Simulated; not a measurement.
A generator proposed this cell of Zn3Cd2Te5.

```
Zn Cd Te
1.0
     2.10764    1.21685   17.20879
    -2.10764    1.21685   17.20879
     0.00000   -2.43369   17.20879
Zn Cd Te
3 2 5
Direct
  0.00000 0.00000 0.00000
  0.20000 0.20000 0.20000
  0.80000 0.80000 0.80000
  0.40000 0.40000 0.40000
  0.60000 0.60000 0.60000
  0.70000 0.70000 0.70000
  0.30000 0.30000 0.30000
  0.90000 0.90000 0.90000
  0.50000 0.50000 0.50000
  0.10000 0.10000 0.10000
```

These are results of DFT PBE, scalar-relativistic, plane waves, PAW, not measurements. Settings: cutoff 420 eV, Γ-centred mesh 6×6×6 on the computed 10-atom cell, Gaussian smearing of 0.10 eV; no spin polarisation.

Formation energies are uncorrected and refer to the elements' standard structures at the same level.

Task: How far from equilibrium is it?

Result: The pressure is -0.7 GPa (the mean over three directions, positive in compression), the largest force is 0.70 eV/Å, and the energy is −0.18 eV/atom against the elements. The shortest distance is 2.98 Å.

Task: Is it a good guess?

Result: A good one: relaxing gains under 0.1 eV/atom (the start's value is from the coarse mesh, so the gain is rough) in 9 ionic steps and ends at −0.21 eV/atom on the finer mesh. The symmetry stays R-3m (No. 166). The volume per atom shrinks by 2.4 %, from 26.5 to 25.9 Å³. The shortest distance goes from 2.98 Å (Cd–Te and Zn–Te) to 2.89 Å (Zn–Te). Conventional cell: a = 4.170 Å, c = 51.517 Å. Zn on a site of symmetry -3m has 6 Te at 2.90 Å; Cd is surrounded by 6 Te at 3.04 Å; around Te on a site of symmetry 3m lie 3 Zn at 2.90 Å and 3 Cd at 3.04 Å; 3 more sites not described.

The last run used a 12×12×12 mesh for its 10-atom cell and Gaussian smearing of 0.10 eV. These runs have no spin–orbit coupling, which can matter for Te. The reference form of Te is held partly by dispersion forces, which this level lacks. The relaxation can't lower the symmetry of the start, and the grade says only how near the guess is to its own end. Symmetry constrained the relaxation, so the result can be a saddle point.

Wall-clock times with 10 atoms in the input, where recorded: PBE single point, 26 s; PBE cell relaxation (2 runs), 2.2 to 15 min each. They ran on 4 threads of Intel Xeon at 2.5 GHz (Skylake/Cascade Lake). Launch command: `dft run input.yaml --threads 4 --pin off --max-ram 8192MiB --backend cpu --events-out ev --progress --plain --runs-dir out`. Each time covers all that its run computed. The hosts were shared, so the times are rough. The program was a development build.
